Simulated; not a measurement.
Coordination and O-17 quadrupole coupling in WO₃ at a changed volume

Cell: a measured structure from the Crystallography Open Database (COD), relaxed with PBE at fixed cell and then changed (volume scaled by 0.96, ions relaxed).

Space group P6/mmm (No. 191); a = 7.1994, c = 3.8463 Å, γ = 120.00°.

```
site  Wyckoff  site symmetry       x       y       z
   W       3f            mmm  0.5000  0.0000  0.0000
  O4       3g            mmm  0.5000  0.0000  0.5000
  O7       6l            mm2  0.2090  0.4179  0.0000
```

One atom of each set is listed.

Method: Kohn–Sham DFT, PBE, plane waves and PAW, scalar-relativistic, 420 eV cutoff, Γ-centred 5×5×8 k-points, Fermi–Dirac smearing 0.02 eV.

Q(O-17) = -25.58 mb.

(1) Rank these O sites by |C_Q|, smallest first.
A. O7: 2 W at 1.87 Å, angle 148°
B. O4: 2 W at 1.92 Å, angle 180°

## Answers

(1) A (0.943 MHz, η = 0.23), B (2.36 MHz, η = 0.18).

At O7 V_zz runs parallel to the line that joins its two neighbours (within 1°). At O4 V_zz points along the line of its two bonds (within 1°). Like point charges on the first shell alone (each adding as 1/d³) would give the same order.

Without spin–orbit coupling the gradients at and beside W can be off by some per cent, at some sites by more. At this changed cell the PBE pressure is 11 GPa.

The run behind this (12 atoms in its input) took 12 s of wall time on 4 threads of Arm Neoverse V2, with a peak memory of 0.69 GiB. Launch command: `dft run input.yaml --threads 4 --pin off --max-ram 8192MiB --backend cpu --events-out ev --progress --plain --runs-dir out`. The host was shared, and the program was a development build.
